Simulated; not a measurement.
**CsSnF3 (cubic perovskite) under strain**

CsSnF3, cubic perovskite, relaxed with r2SCAN. It is cubic, Pm-3m (No. 221); a = 4.734 Å in the conventional setting, 21.22 Å³ an atom. Around Cs lie 12 F at 3.35 Å; around Sn lie 6 F at 2.37 Å; around F lie 2 Sn at 2.37 Å and 4 Cs at 3.35 Å.

The axes x, y and z are those of this cell:
```xyz
5
Lattice="4.7345 0.0000 0.0000 0.0000 4.7345 0.0000 0.0000 0.0000 4.7345" Properties=species:S:1:pos:R:3 pbc="T T T"
Cs    0.0000    0.0000    0.0000
Sn    2.3672    2.3672    2.3672
F     2.3672    2.3672    0.0000
F     2.3672    0.0000    2.3672
F     0.0000    2.3672    2.3672
```

Unstrained: The PBE gap is direct at R: 1.528 eV. With r2SCAN the gap is 1.770 eV and direct, at R. The HSE06 gap is direct at R: 2.333 eV. Meshes: PBE 6×6×6, r2SCAN 6×6×6, HSE06 4×4×4. Strains are changes of length per length, and xy shears are angles. After each strain the atoms were relaxed again with r2SCAN in this cell and within any symmetry left, so distortions that break it or need a larger cell weren't tested; points keep the names that they have in the unstrained zone. Note: simulated data, non-magnetic, for a generated structure that need not be the stable one.

Changes of the least gap in eV (an overlap counts as a negative gap):
```
                                                      strain  volume change (%)  space group     PBE  r2SCAN   HSE06  energy rise, r2SCAN (meV/atom)
epitaxial +2.0 % in the xy plane, free normal strain -1.17 %               +2.8       P4/mmm  +0.080  +0.084  +0.100                             5.0
                 xy shear, engineering strain (angle) +1.5 %                0.0         Cmmm  -0.047  -0.052  -0.051                             0.2
                                     uniaxial +4.0 % along x               +4.0       P4/mmm  +0.054  +0.055  +0.082                             8.2
                                     uniaxial +2.5 % along z               +2.5       P4/mmm  +0.036  +0.037  +0.054                             3.4
```

Epitaxial +2.0 % in the xy plane, free normal strain -1.17 %. HSE06: the gap goes from 2.333 to 2.433 eV (+0.100 eV). Stress change with r2SCAN, compression positive: xx -1.78, yy -1.78, zz +0.01 GPa.

Xy shear, engineering strain (angle) +1.5 %. HSE06: the gap goes from 2.333 to 2.282 eV (-0.051 eV). Stress change with r2SCAN, compression positive: xx 0.00, yy 0.00, zz 0.00, xy -0.18 GPa.

Uniaxial +4.0 % along x, other directions held. HSE06: the gap goes from 2.333 to 2.415 eV (+0.082 eV). Stress change with r2SCAN, compression positive: xx -2.84, yy -1.01, zz -1.01 GPa.

Uniaxial +2.5 % along z, other directions held. HSE06: the gap goes from 2.333 to 2.387 eV (+0.054 eV). Stress change with r2SCAN, compression positive: xx -0.65, yy -0.65, zz -1.92 GPa.

Spin-orbit coupling is left out.

The meshes of the hybrids are coarse, so their gaps aren't converged to the digits shown.

Wall time of the runs with 5 atoms in the input: PBE single point (5 runs), 1.3 to 2.9 s each; r2SCAN single point (5 runs), 3.3 to 7.5 s each; HSE06 single point (5 runs), 39 to 50 s each. They ran on 4 threads of Arm Neoverse V1. Launch command: `dft run input.yaml --threads 4 --pin off --max-ram 4608MiB --backend cpu --events-out ev --progress --plain --runs-dir out`. This isn't a like-for-like benchmark. The hosts were shared, and the program was a development build.
